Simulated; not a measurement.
Level of theory: DFT PBE, scalar-relativistic, plane waves, PAW. All cells share a 420 eV cutoff and Γ-centred k meshes spaced at most about 0.3 Å⁻¹ (about 0.25 or finer for metals, 2π included). No spin polarisation in the final relaxations.

All energies are static (0 K, no zero-point motion).

Compare these two cells of TaAl2N3, each relaxed at this level.

A.

```
CELL_PARAMETERS angstrom
2.88447 0.00000 0.00000
-1.44223 2.49802 0.00000
0.00000 0.00000 15.66368
ATOMIC_POSITIONS crystal
Ta 0.00000 0.00000 0.50000
Ta 0.00000 0.00000 0.00000
Al 0.00000 0.00000 0.82812
Al 0.00000 0.00000 0.17188
Al 0.00000 0.00000 0.32812
Al 0.00000 0.00000 0.67188
N 0.33333 0.66667 0.90273
N 0.33333 0.66667 0.25000
N 0.33333 0.66667 0.59727
N 0.66667 0.33333 0.09727
N 0.66667 0.33333 0.40273
N 0.66667 0.33333 0.75000
```

B.

```
CELL_PARAMETERS angstrom
-1.48855 1.48855 6.45921
1.48855 -1.48855 6.45921
1.48855 1.48855 -6.45921
ATOMIC_POSITIONS crystal
Ta 0.50000 0.50000 0.00000
Al 0.82864 0.82864 0.00000
Al 0.17136 0.17136 0.00000
N 0.67402 0.67402 0.00000
N 0.32598 0.32598 0.00000
N 0.00000 0.00000 0.00000
```

Question: Which is lower in energy, and by how much?

Answer: A is lower, by 93 meV/atom. A has space group P6_3/mmc (No. 194), 9.4 Å³/atom and no gap on its mesh; B has Ta and Al ordered on rock salt sites, space group I4/mmm (No. 139), 9.5 Å³/atom and no gap. In A, around Ta lie 6 N at 2.26 Å, 2 Al at 2.69 Å and 6 Ta at 2.88 Å; Al has 6 N at 2.03–2.07 Å, 1 Al at 2.45 Å and 1 Ta at 2.69 Å; around N on a site of symmetry 3m lie 3 Al at 2.03 Å and 3 Ta at 2.26 Å; 1 more site not described. In B, around Ta lie 4 N at 2.11 Å, 2 N at 2.25 Å, 4 Ta at 2.98 Å and 8 Al at 3.05 Å; Al has 6 N at 2.00–2.21 Å, 8 Al at 2.93–2.98 Å and 4 Ta at 3.05 Å; N on a site of symmetry 4mm has 5 Al at 2.00–2.11 Å and 1 Ta at 2.25 Å; 1 more site not described. Both come from invented guesses. A third cell relaxed alike, in P-3m1, lies 103 meV/atom below the lower of the two.

These runs have no spin–orbit coupling, which can matter for Ta. Cells relaxed within their symmetry can be saddle points.

Time and hardware: 3 of the runs behind this (PBE cell relaxation; inputs of 6 to 12 atoms) needed 37 s to 3 min of wall time each, on one thread of Arm Neoverse V2. Launch command: `dft run input.yaml --threads 1 --pin off --max-ram 2560MiB --backend cpu --events-out ev --progress --plain --runs-dir out`. The hosts were shared, so the times are rough. The program was a development build.
